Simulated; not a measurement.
Input and output of a single-point calculation on ZrSe2 as a 1T monolayer (a plane-wave code, PBE). The cell was relaxed with r2SCAN and then strained (uniaxial -3.0 % along x, other directions held), with the atoms relaxed again with r2SCAN; k points keep the names of the unstrained zone.

```yaml
crystal:
  lattice:
    - [3.6969557429, 0.0, 0.0]
    - [-1.8484778715, 3.3006779279, 0.0]
    - [0.0, 0.0, 30.8140443112]
  atoms:
    - { symbol: Zr, position: [0.0, 0.0, 0.2920746108] }
    - { symbol: Se, position: [0.3308498943, 0.6616997885, 0.3435086854] }
    - { symbol: Se, position: [0.6691501057, 0.3383002115, 0.2406405362] }
  periodic: [true, true, false]
kpoints:
  mp_grid: { grid: [12, 12, 1] }
  band_path:
    path:
      - [0.0, 0.0, 0.0]
      - [0.5, 0.0, 0.0]
      - [0.3333333333, 0.3333333333, 0.0]
      - [0.0, 0.5, 0.0]
    npoints: 1
hamiltonian:
  xc: pbe
scf:
  occupations: { method: fermi_dirac, width: 0.02 }
  n_extra_bands: 4
output:
  forces: true
  stress: true
  eigenvalues: true
  write_density: true
  write_potential: true
  elf: true
  volumetric_format: npy
```

Some lines of the output have been replaced by numbered gaps.
```
Pseudopotential: Zr, paw, valence charge 12, recommended cutoff 420 eV (normal)
Pseudopotential: Se, paw, valence charge 16, recommended cutoff 420 eV (normal)
Functional definition: PBE
Crystal: 3 atoms, lattice volume = 376.007 Å³
[1]
Bands: 26, of which v1, the nominal top of the filled ones, is band 22 counted from 1 (21 counted from 0)
Symmetry: 4 space group operations
Space group: C2/m (ITA 12)
k-points: 43 of 144
SCF 1 converged in 6 iterations: F = -15126.040892 eV  dr2 = 7.86e-8
NSCF: frozen V_eff on 4 k-points
WARN: The input density's exchange-correlation potential varies sharply where the density is thin. Do not read a vacuum level from v_tot or v_xc, or from such a field of the output density. […]
SCF converged after 6 iterations
Free energy (F): -15126.040892 eV
Internal energy: -15126.040886 eV  (E = F + TS)
E sigma→0 (E₀):  -15126.040889 eV
Entropy (-TS):   -0.000006 eV (-0.002 meV/atom)
[2]
--- Forces (eV/Å), atoms counted from 1 ---
[3]
--- 2D stress c σ (N/m, compression-positive) ---
        2.215494       0.000000       0.000000
        0.000000       0.540074       0.000000
        0.000000       0.000000       0.000000
  P = ½ c Tr σ = 1.3778 N/m
--- Band table (eV; the first three rows and the last of 43) ---
[4]
```

The rows of the band table are 0: (0, 0, 0) = Γ, 1: (0, 0.083, 0), 2: (0, 1/6, 0), 42: (-1/2, 1/4, 0).

Problem. Give the withheld lines. They hold the Fermi energy and the band table, the forces, cutoff and plane waves at Γ.

Solution.
```
[1]
Basis set: ecut = 420 eV, 7351 PW (Γ)
[2]
Fermi energy:    -5.298835 eV
[3]
  atom   1  Zr      0.00000      0.00000      0.00000
  atom   2  Se      0.00000    -0.00188      0.17884
  atom   3  Se      0.00000      0.00188    -0.17884
[4]
  k-point 0: bands = […, -9.6934, -8.1575, -7.9573, -6.7602, -5.6189, -5.4311, -4.5314, -4.3157, -3.8743, -1.0628]
  k-point 1: bands = […, -9.6063, -8.3542, -7.9225, -6.5775, -6.2197, -5.6801, -4.4385, -4.0408, -3.6948, -1.4953]
  k-point 2: bands = […, -9.3664, -8.6940, -7.8407, -7.2460, -6.3488, -6.0759, -4.5564, -3.5849, -3.3396, -1.9494]
  k-point 42: bands = […, -9.4655, -9.0534, -8.1838, -7.9898, -7.8477, -7.0695, -3.8925, -3.5065, -2.5017, -1.7199]
```
Only the leading digits can be foreseen; the rest is this run's record.

The PBE gap is indirect, 0.27 eV (Γ to M), below the direct gap of 0.90 eV at Γ. Edges are sought over the mesh and the listed points. With the atoms held, the mean in-plane stress is +1.38 N/m (compression positive). The largest force is 0.18 eV/Å.

Run as `dft run input.yaml --threads 2 --pin off --max-ram 20275MiB --backend cpu --events-out ev --progress --plain --runs-dir out`. It took 12 s on 2 threads of AMD EPYC 7R13 Processor (Zen 3), with other jobs on the host; peak host memory 0.96 GiB.

(Calculated; spin-unpolarised; the phase may be known or hypothetical.)

Spin-orbit coupling is left out.
